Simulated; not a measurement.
AlTlP: from a trial structure to a relaxed crystal

Level of theory: DFT PBE, scalar-relativistic, plane waves, PAW. Cutoff 420 eV, Γ-centred k mesh, Gaussian smearing, no spin polarisation in the final step.

The start puts AlTlP on the sites of a reported EuAgBi cell (P6_3/mmc, No. 194), with Al in place of Eu, Tl in place of Ag, P in place of Bi, at a guessed volume.

```xyz
6
Lattice="4.4103 0.0000 0.0000 -2.2052 3.8194 0.0000 0.0000 0.0000 7.3602" Properties=species:S:1:pos:R:3 pbc="T T T"
Al    0.0000    0.0000    0.0000
Al    0.0000    0.0000    3.6801
Tl    0.0000    2.5463    5.5201
Tl    2.2052    1.2731    1.8400
P     0.0000    2.5463    1.8400
P     2.2052    1.2731    5.5201
```

Steps on the 6×6×4 mesh (6 atoms). 11 of 14 steps are shown, and the free energy counts from the last. Trial steps that were taken back and renewals of the plane-wave basis can be among the rows.

```csv
step,ΔF (meV/atom),V (Å³/atom),P (GPa)
1,275.7,20.66,9.93
2,134.8,22.46,3.34
3,66.0,22.94,-0.01
5,23.1,21.73,0.14
6,20.8,21.73,0.27
7,20.5,21.72,0.22
9,12.5,21.62,0.30
10,11.3,21.29,1.79
12,1.0,21.64,0.33
13,0.4,21.83,-0.02
14,0.0,21.83,-0.01
```

Steps on the 12×12×8 mesh (6 atoms). 5 of 7 steps are shown, and the free energy counts from the last.

```
step  ΔF (meV/atom) V (Å³/atom) P (GPa)
   1           14.9        21.83    -0.01
   2            4.1        21.48     0.42
   3            1.2        21.74    -0.28
   4            0.2        21.51     0.23
   7            0.0        21.61    -0.02
```

A final relaxation ran on a 12×12×8 mesh. The relaxed crystal, P6_3/mmc (No. 194):

Space group P6_3/mmc (No. 194). a = 5.040 Å, b = 5.040 Å, c = 5.895 Å, α = 90.00°, β = 90.00°, γ = 120.00°
| atom | site | symmetry | x | y | z |
| --- | --- | --- | --- | --- | --- |
| Al | 2a | -3m. | 0.0000 | 0.0000 | 0.0000 |
| Tl | 2d | -6m2 | 0.3333 | 0.6667 | 0.7500 |
| P | 2c | -6m2 | 0.3333 | 0.6667 | 0.2500 |

For AlTlP, the volume per atom is 21.61 Å³. The density is 6.72 g/cm³, the energy over the elements is 0.44 eV/atom and the gap on the 12×12×8 mesh is 0 eV (a metal).

Energies over the elements count from the elements' standard structures at the same level, with no empirical corrections.

The final run used a 12×12×8 mesh on its 6-atom cell and 0.10 eV smearing. For metals, differences of a few meV/atom aren't resolved. Spin–orbit coupling is left out.

A structure relaxed within its symmetry needn't be a true minimum.

Cost: 3 runs of about 3.5 core-minutes in all, on Arm Neoverse V1 (shared hosts).